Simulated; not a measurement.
input.yaml

```yaml
crystal:
  lattice:
    - [-2.4147147952, 2.4147147952, 2.4147147952]
    - [2.4147147952, -2.4147147952, 2.4147147952]
    - [2.4147147952, 2.4147147952, -2.4147147952]
  atoms:
    - { symbol: Sr, position: [0.0, 0.0, 0.0] }
hamiltonian:
  xc: r2scan
  pseudopotentials:
    kind: paw
    paw:
      Sr: "pseudopotentials/Sr.paw"
basis:
  ecutwfc: 500
  fft_grid_basis: typed
kpoints:
  mp_grid: { grid: [10, 10, 10], shift: [0, 0, 0] }
magnetization:
  spin_polarized: false
scf:
  occupations: { method: fermi_dirac, width: 0.1 }
  lower_state_search: "off"
output:
  stress: true
```

and its output:

```
Engine: dft, x86_64-unknown-linux-gnu
Pseudopotentials: kind: paw
Pseudopotential: Sr, paw, valence charge 10, recommended cutoff 500 eV (meta_gga) 
Functional definition: r2SCAN
  parameter k0 = 0.174
  parameter k1 = 0.065
  parameter a1 = 4.9479
  exchange = r2scan_x(k0 = k0, k1 = k1, a1 = a1)
  correlation = r2scan_c
Crystal: 1 atoms, lattice volume = 56.319 Å³
Basis set: ecut = 500 eV, 1433 PW (Γ), exchange–correlation on 128×128×128 points (64 copies of the dense FFT grid, shifted against one another)
Bands: 9, of which v1, the nominal top of the filled ones, is band 5 counted from 1 (4 counted from 0)
Symmetry: 48 space group operations
Space group: Im-3m (ITA 229), of the structure as read, at distance tolerance 3.8e-5 Å
k-points: 47 of 1000
Non-local potential: Sr, projectors of the file, l = 0: 3, l = 1: 2, l = 2: 2
PAW form: soft (Blöchl's): semilocal exchange-correlation on the pseudo side does not see the compensation charge
PAW frozen core: Sr, regenerated for the run's functional (the file was generated under x = pbe(κ = 0.804, μ = 0.2195149727645171), c = pbe(β = 0.06672455060314922))
PAW one-centre angular grid: Sr, 302 points (default); XC on 160 Gauss nodes
Initial density: superposition of atomic densities (neutral atoms: chi_scale 0, normalization atom), corrected by the library's trained network
Initial wavefunctions: pseudopotential atomic-orbital guess
Functional: x = r2scan, c = r2scan; τ floored in thin density (d = 2e-4 eV/Å³)
SCF iter   1: F=-3555.125110 eV  HF=-3555.102649 eV  |F-HF|=2.25e-2  |Δ(HF+E_count)|=         —  Δρ=2.25e-3  dr2=3.29e-3  dr2_τ=2.07e-3  ethr=1.77e-3  ⟨swp⟩=6.6  Hψ=3860  notcnv=0
SCF iter   2: F=-3555.127676 eV  HF=-3555.127273 eV  |F-HF|=4.03e-4  |Δ(HF+E_count)|=   2.46e-2  Δρ=1.77e-3  dr2=1.80e-3  dr2_τ=8.12e-5  ethr=3.29e-5  ⟨swp⟩=2.0  Hψ=1222  notcnv=0
SCF iter   3: F=-3555.127967 eV  HF=-3555.127939 eV  |F-HF|=2.74e-5  |Δ(HF+E_count)|=   6.66e-4  Δρ=4.43e-4  dr2=1.90e-4  dr2_τ=5.41e-5  ethr=1.80e-5  ⟨swp⟩=2.4  Hψ=656  notcnv=0
SCF iter   4: F=-3555.127990 eV  HF=-3555.127995 eV  |F-HF|=4.63e-6  |Δ(HF+E_count)|=   5.54e-5  Δρ=2.45e-4  dr2=1.85e-5  dr2_τ=2.08e-6  ethr=1.90e-6  ⟨swp⟩=2.3  Hψ=674  notcnv=0
SCF iter   5: F=-3555.127992 eV  HF=-3555.127991 eV  |F-HF|=2.50e-7  |Δ(HF+E_count)|=   3.42e-6  Δρ=4.52e-5  dr2=6.27e-7  dr2_τ=8.85e-8  ethr=1.85e-7  ⟨swp⟩=2.2  Hψ=626  notcnv=0
SCF iter   6: F=-3555.127992 eV  HF=-3555.127992 eV  |F-HF|=1.04e-7  |Δ(HF+E_count)|=   2.28e-7  Δρ=1.82e-5  dr2=8.28e-8  dr2_τ=3.47e-8  ethr=1.00e-9  ⟨swp⟩=5.7  Hψ=1595  notcnv=0
SCF 1 converged in 6 iterations: F = -3555.127992 eV  dr2 = 8.28e-8
SCF converged after 6 iterations
Free energy (F): -3555.127992 eV
Harris-Foulkes:  -3555.127992 eV  (|F-HF|=1.04e-7)
Internal energy: -3555.082114 eV  (E = F + TS)
E sigma→0 (E₀):  -3555.105053 eV
Entropy (-TS):   -0.045878 eV (-45.878 meV/atom)
Fermi energy:    4.922222 eV
--- Per-component energies (eV) ---
  E_band       = -145.164173
  E_kinetic    = 241.785386
  E_local      = -776.396003  (includes V_loc(G=0)·N_el)
  E_nonlocal   = 202.038343
  E_hartree    = 196.924835
  E_xc         = -161.032628
  E_vxc        = -174.088144  (∫ρ·V_xc dr)
  E_paw        = -2715.710865  (= ΣΔE_a)
  E_vpaw       = -41.678788  (= ΣTr[D̂ρ^β])
  E_aug_tail   = -0.000001  (compensation charges beyond the density's cutoff)
  E_vtau       = 9.322240  (kinetic-family band-sum trace: ∫τ·v_τ [+ j·A + Jᵃ·Aᵃ] dr)
  E_ewald      = -542.545144
  E_core_change = -0.146037  (= ΣΔE_core)
  E_smearing   = -0.045878  (= −TS)
  E_closure    = 0.000000  (closes the sum)
  Σ components = -3555.127992   (vs F -3555.127992, Δ=0.00e0)
--- Stress (GPa, compression-positive) ---
       -0.018600      -0.000000       0.000000
        0.000000      -0.018600      -0.000000
       -0.000000       0.000000      -0.018600
  P = ⅓ Tr σ = -0.0186 GPa (-0.186 kbar)
```

Command:

```sh
dft run input.yaml --threads 1 --pin off --max-ram 3584MiB --backend cpu --events-out ev --progress --plain --runs-dir out
```

On 1 thread of Intel(R) Xeon(R) Platinum 8259CL CPU @ 2.50GHz (Skylake/Cascade Lake) (shared host) this took about 4.5 s of wall time and 4.5 s of CPU time.
